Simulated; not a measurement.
**Structure relaxation of Y₂Si₂Rh**

These are results of DFT PBEsol, scalar-relativistic, plane waves, PAW, not measurements. Cutoff 420 eV, Γ-centred k mesh, Gaussian smearing, no spin polarisation in the final step.

The start puts Y₂Si₂Rh on the sites of a reported CaSi2Ni2 cell (I4/mmm, No. 139), with Rh in place of Ca, Y in place of Si, Si in place of Ni, at a guessed volume.

```
CELL_PARAMETERS angstrom
-2.16050 2.16050 5.24113
2.16050 -2.16050 5.24113
2.16050 2.16050 -5.24113
ATOMIC_POSITIONS crystal
Y 0.37110 0.37110 0.00000
Y 0.62890 0.62890 0.00000
Si 0.25000 0.75000 0.50000
Si 0.75000 0.25000 0.50000
Rh 0.00000 0.00000 0.00000
```

Cell and atoms relax at zero pressure; the relaxation can't lower the symmetry of the start. After a coarse first stage the cell is made exact in the group found at 0.06 Å.

Energies over the elements count from the elements' standard structures at the same level, with no empirical corrections.

(1) What does it relax into?

(2) What are its volume, energy, density and gap?

Answers

(1) It keeps I4/mmm (No. 139), but not the shape of the type it started on. Conventional cell: a = 3.459 Å, c = 16.631 Å. Y has 4 Rh at 2.97 Å, 4 Si at 3.03 Å and 5 Y at 3.35–3.46 Å; around Si lie 4 Si at 2.45 Å; around Rh lie 8 Y at 2.97 Å and 4 Rh at 3.46 Å.

```
Y Si Rh
1.0
    -1.72970    1.72970    8.31526
     1.72970   -1.72970    8.31526
     1.72970    1.72970   -8.31526
Y Si Rh
2 2 1
Direct
  0.39924 0.39924 0.00000
  0.60076 0.60076 0.00000
  0.25000 0.75000 0.50000
  0.75000 0.25000 0.50000
  0.00000 0.00000 0.00000
```

(2) The volume per atom is 19.90 Å³. The density is 5.62 g/cm³ and the energy over the elements is -0.49 eV/atom. The gap on the 16×16×16 mesh is 0 eV (a metal).

The final run used a 16×16×16 mesh on its 5-atom cell and 0.10 eV smearing. For metals, differences of a few meV/atom aren't resolved. A structure relaxed within its symmetry needn't be a true minimum. The steps took about 5 core-minutes in all.